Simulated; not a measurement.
# MnSi (Pm-3m): reference runs

Aim: a first look at MnSi with PBE, on the cell as given.

Everything below comes from runs of the program. Logs are shortened: lines on timing, memory, paths and dates and some standing lists are left out, and cuts for length are marked.

## Step 1: The cell of the first run

The structure is cubic, space group Pm-3m (No. 221). Conventional cell: a = 3.072 Å, b = 3.072 Å, c = 3.072 Å, α = 90.00°, β = 90.00°, γ = 90.00°. Mn (site symmetry m-3m) has 8 Si at 2.66 Å as nearest neighbours. Si (site symmetry m-3m) is surrounded by 8 Mn at 2.66 Å.

The cell was built by a generator and needn't be a form met in nature.

## Step 2: Single point, PBE, collinear spin, ferromagnetic start (as made, not relaxed: species swapped into the HoIn type (Pm-3m, No. 221))

Contents of input.yaml:

```yaml
crystal:
  lattice:
    - [3.07218072, 0.0, 0.0]
    - [0.0, 3.07218072, 0.0]
    - [0.0, 0.0, 3.07218072]
  atoms:
    - { symbol: Mn, position: [0.0, 0.0, 0.0], spin: 4.0 }
    - { symbol: Si, position: [0.5, 0.5, 0.5] }
hamiltonian:
  xc: pbe
  pseudopotentials: { kind: paw }
magnetization:
  spin_polarized: true
kpoints:
  mp_grid: { grid: [9, 9, 9] }
scf:
  occupations: { method: fermi_dirac, width: 0.05 }
output:
  forces: true
  stress: true
  eigenvalues: true
```

Potentials or basis: built-in PAW.

Command:

```console
dft run input.yaml --threads 2 --pin off --max-ram 5632MiB --backend cpu --events-out ev --progress --plain --runs-dir out
```

What it wrote:

```text
Warning: RAYON_NUM_THREADS=2 ignored (pool sized by the plan → 2); use --threads N
Engine: dft, aarch64-unknown-linux-gnu
Pseudopotentials: kind: paw
Pseudopotential: Mn, paw, valence charge 15, recommended cutoff 420 eV (normal), Mn.paw
Pseudopotential: Si, paw, valence charge 4, recommended cutoff 420 eV (normal), Si.paw
Functional definition: PBE
  parameter kappa = 0.804
  parameter beta = 0.06672455060314922
  exchange = pbe_x(kappa = kappa, mu = beta*pi^2/3)
  correlation = pbe_c(beta = beta)
Crystal: 2 atoms, lattice volume = 28.996 Å³
Basis set: ecut = 420 eV, 587 PW (Γ), exchange–correlation on 48×48×48 points (8 copies of the dense FFT grid, shifted against one another)
Bands: 16, of which v1, the nominal top of the filled ones, is band 10 counted from 1 (9 counted from 0)
Symmetry: 48 space group operations
Space group: Pm-3m (ITA 221), of the structure as read, at distance tolerance 3.1e-5 Å
Magnetic group: BNS 221.92 (UNI 1594), of the structure as read, at distance tolerance 3.1e-5 Å
k-points: 35 of 729
Non-local potential: Mn, projectors of the file, l = 0: 3, l = 1: 2, l = 2: 3, l = 3: 1
Non-local potential: Si, projectors of the file, l = 0: 2, l = 1: 2, l = 2: 2
PAW form: soft (Blöchl's): semilocal exchange-correlation on the pseudo side does not see the compensation charge
PAW one-centre angular grid: Mn, 590 points (default); XC on 64 Gauss nodes
PAW one-centre angular grid: Si, 110 points (default); XC on 64 Gauss nodes
Initial density: superposition of atomic densities (chi_scale 0.1, normalization cell)
Starting moments: Σ|m| = 4 μB on 1 of 2 sites
Initial wavefunctions: pseudopotential atomic-orbital guess
Functional: x = pbe(κ = 0.804, μ = 0.2195149727645171), c = pbe(β = 0.06672455060314922)
iter 1 solved again at ethr=2.52e-3 eV; its pass at ethr=3.10e-3 eV (dr2=4.78e-1 eV) is discarded
SCF iter   1: F=—  HF=-4534.259825 eV  |F-HF|=—  |Δ(HF+E_count)|=         —  Δρ=9.20e-2 (↑9.20e-2 ↓5.58e-2)  dr2=4.80e-1  dr2_m=1.41e0  M=2.607 μB ∫|m|=2.873 μB  β_m=0.30  ethr=2.52e-3  ⟨swp⟩=1.0  Hψ=6999  notcnv=0
Mixer restart at iter 1: flushing history
preconditioner: auto → none  [metal: Δε(μ)=0.026 eV  Ē_g=8.393 eV  σ=0.050 eV  W_gap=0.13  n_scr=6 (ndim 8)  ℏωp=22.9 eV  f_vac=0.000  D(μ)=2.64/eV (n_scr^D=26)  sad-step TF]
SCF iter   2: F=—  HF=-4533.908069 eV  |F-HF|=—  |Δ(HF+E_count)|=   3.52e-1  Δρ=4.39e-2 (↑3.94e-2 ↓4.39e-2)  dr2=8.70e-2  dr2_m=4.39e-1  M=2.691 μB ∫|m|=2.994 μB  β_m=0.44  ethr=2.52e-3  ⟨swp⟩=2.4  Hψ=1706  notcnv=0
SCF iter   3: F=—  HF=-4534.296607 eV  |F-HF|=—  |Δ(HF+E_count)|=         —  Δρ=3.89e-2 (↑3.89e-2 ↓1.95e-2)  dr2=1.06e-1  dr2_m=2.21e-1  M=2.530 μB ∫|m|=2.856 μB  β_m=0.44  ethr=4.58e-4  ⟨swp⟩=3.0  Hψ=2851  notcnv=0  defer=46
Mixer restart at iter 3: flushing history
SCF iter   4: F=—  HF=-4534.313068 eV  |F-HF|=—  |Δ(HF+E_count)|=   1.65e-2  Δρ=2.04e-2 (↑9.28e-3 ↓2.04e-2)  dr2=2.11e-1  dr2_m=1.34e-2  M=2.593 μB ∫|m|=2.959 μB  β_m=0.42  ethr=4.58e-4  ⟨swp⟩=2.7  Hψ=2495  notcnv=0  defer=65
SCF iter   5: F=—  HF=-4534.385305 eV  |F-HF|=—  |Δ(HF+E_count)|=   7.22e-2  Δρ=1.54e-2 (↑1.54e-2 ↓8.44e-3)  dr2=1.26e-2  dr2_m=3.72e-2  M=2.540 μB ∫|m|=2.887 μB  β_m=0.47  ethr=4.58e-4  ⟨swp⟩=3.2  Hψ=2556  notcnv=0  defer=67
[... 25 lines left out ...]
preconditioner: auto → none  [metal: Δε(μ)=0.042 eV  Ē_g=8.182 eV  σ=0.050 eV  W_gap=0.21  n_scr=6 (ndim 8)  ℏωp=22.9 eV  f_vac=0.000  D(μ)=2.32/eV (n_scr^D=26)]
SCF iter   2: F=-4534.427630 eV  HF=-4534.427630 eV  |F-HF|=9.69e-9  |Δ(HF+E_count)|=   1.09e-9  Δρ=3.63e-6 (↑2.88e-6 ↓3.63e-6)  dr2=1.14e-8  dr2_m=6.13e-10  M=0.978 μB ∫|m|=1.260 μB  ethr=3.08e-11  ⟨swp⟩=4.2  Hψ=3288  notcnv=0
SCF 3 converged in 2 iterations: F = -4534.427630 eV  dr2 = 1.14e-8
iter 1 solved again at ethr=6.01e-11 eV; its pass at ethr=5.26e-6 eV (dr2=1.14e-8 eV) is discarded
SCF iter   1: F=—  HF=-4534.427630 eV  |F-HF|=—  |Δ(HF+E_count)|=         —  Δρ=3.63e-6 (↑2.88e-6 ↓3.63e-6)  dr2=1.14e-8  dr2_m=6.13e-10  M=0.978 μB ∫|m|=1.260 μB  ethr=6.01e-11  ⟨swp⟩=1.0  Hψ=7038  notcnv=0
SCF iter   2: F=—  HF=-4534.686371 eV  |F-HF|=—  |Δ(HF+E_count)|=   2.59e-1  Δρ=6.02e-2 (↑6.02e-2 ↓2.71e-2)  dr2=2.09e0  dr2_m=7.83e-2  M=2.391 μB ∫|m|=2.786 μB  ethr=5.26e-6  ⟨swp⟩=1.2  Hψ=7501  notcnv=0
SCF iter   3: F=—  HF=-4534.426086 eV  |F-HF|=—  |Δ(HF+E_count)|=   2.60e-1  Δρ=4.31e-3 (↑4.31e-3 ↓3.36e-3)  dr2=2.22e-2  dr2_m=1.48e-4  M=2.524 μB ∫|m|=2.884 μB  ethr=5.26e-6  ⟨swp⟩=1.3  Hψ=4065  notcnv=0
SCF iter   4: F=—  HF=-4534.423291 eV  |F-HF|=—  |Δ(HF+E_count)|=   2.79e-3  Δρ=1.52e-4 (↑1.52e-4 ↓9.00e-5)  dr2=1.54e-5  dr2_m=3.61e-7  M=2.515 μB ∫|m|=2.879 μB  ethr=5.26e-6  ⟨swp⟩=1.0  Hψ=3183  notcnv=0
an SCF towards Hund's moment on open shells that bore less, with the run's symmetry operations kept, reached no lower state that the run goes on to. This is no proof of a minimum
SCF converged after 2 iterations
Magnetization: 0.9785 μB (9.9892 up, 9.0108 down)
Absolute magnetization: 1.2601 μB (∫|ρ↑−ρ↓|, with the PAW one-centre terms)
Spin contamination: 0.0395 ħ² per cell (⟨S²⟩ above its minimum at these occupations)
Per-site moments (μB) at R_I (Å): [(1.0930459754267945, 1.0974919512714165), (-0.09991991711148011, 1.0974919512714165)]
Free energy (F): -4534.427630 eV
Harris-Foulkes:  -4534.427630 eV  (|F-HF|=9.69e-9)
Internal energy: -4534.408409 eV  (E = F + TS)
E sigma→0 (E₀):  -4534.418019 eV
Entropy (-TS):   -0.019221 eV (-9.610 meV/atom)
Fermi energy:    12.383772 eV
--- Per-component energies (eV) ---
  E_band       = -243.704895
  E_kinetic    = 344.285905
  E_local      = -2310.630809  (includes V_loc(G=0)·N_el)
  E_nonlocal   = 265.339751
  E_hartree    = 975.456691
  E_xc         = -167.888731
  E_vxc        = -191.041945  (∫ρ·V_xc dr)
  E_paw        = -1812.949521  (= ΣΔE_a)
  E_vpaw       = -302.564908  (= ΣTr[D̂ρ^β])
  E_aug_tail   = -0.000003  (compensation charges beyond the density's cutoff)
  E_ewald      = -1828.021692
  E_smearing   = -0.019221  (= −TS)
  E_closure    = 0.000000  (closes the sum)
  Σ components = -4534.427630   (vs F -4534.427630, Δ=0.00e0)
--- Forces (eV/Å), atoms counted from 1 ---
  atom   1  Mn    -0.00000000    -0.00000000     0.00000000
  atom   2  Si     0.00000000     0.00000000     0.00000000
  max |Σ_I F_I| component: 7.15e-29 eV/Å
--- Stress (GPa, compression-positive) ---
      -30.676918       0.000000       0.000000
        0.000000     -30.676918       0.000000
        0.000000       0.000000     -30.676918
  P = ⅓ Tr σ = -30.6769 GPa (-306.769 kbar)
--- Band table (eV; the first three rows and the last of 70) ---
  k-point 0 ↑: bands = ["-67.1519", "-35.8870", "-35.8870", "-35.8870", "0.9301", "10.1088", "10.1088", "11.7924", "11.7924", "11.7924", "15.0274", "15.0274", "15.0274", "20.0055", "20.0055", "20.8748"]
  k-point 1 ↑: bands = ["-67.1515", "-35.8923", "-35.8866", "-35.8866", "1.1206", "9.9582", "10.1700", "11.6101", "11.6101", "11.8059", "14.0648", "15.3752", "15.3752", "19.9424", "20.4798", "22.0014"]
  k-point 2 ↑: bands = ["-67.1506", "-35.9054", "-35.8855", "-35.8855", "1.6812", "9.1792", "10.3311", "11.2396", "11.2396", "11.8403", "12.9784", "16.2454", "16.2454", "19.7672", "20.8290", "24.8274"]
  k-point 34 ↓: bands = ["-65.9603", "-34.7639", "-34.7638", "-34.7638", "7.5798", "8.5903", "8.5903", "10.2860", "13.1676", "13.1676", "13.7726", "14.8092", "14.8092", "16.8449", "16.8449", "17.2749"]
```

Run time: 8.5 s. Hardware: 2 threads of Arm Neoverse V2, shared host; peak memory 0.35 GiB.

What came out:

```
Free energy            : -4534.4276 eV
Pressure               : -30.7 GPa
Band gap on the k mesh : none (metal or under the smearing width)
Net moment             : 0.98 μB per cell
Absolute moment        : 1.26 μB per cell
Site moments           : Mn +1.09; Si -0.10 μB
```

Levels at points of the mesh, in eV from the Fermi level:
Spin up:
```tsv
k point	band 7	band 8	band 9	band 10	band 11	band 12	band 13	band 14
(0.00, 0.00, 0.00)	-2.27	-0.59	-0.59	-0.59	2.64	2.64	2.64	7.62
```
Spin down:
```tsv
k point	band 6	band 7	band 8	band 9	band 10	band 11	band 12	band 13
(0.00, 0.00, 0.00)	-1.79	-1.79	0.67	0.67	0.67	2.58	2.58	2.58
```

Caveat: the pressure on the cell as given is tens of GPa; the moment fell far below its start of 4 μB, so a state of higher moment may lie lower in energy.
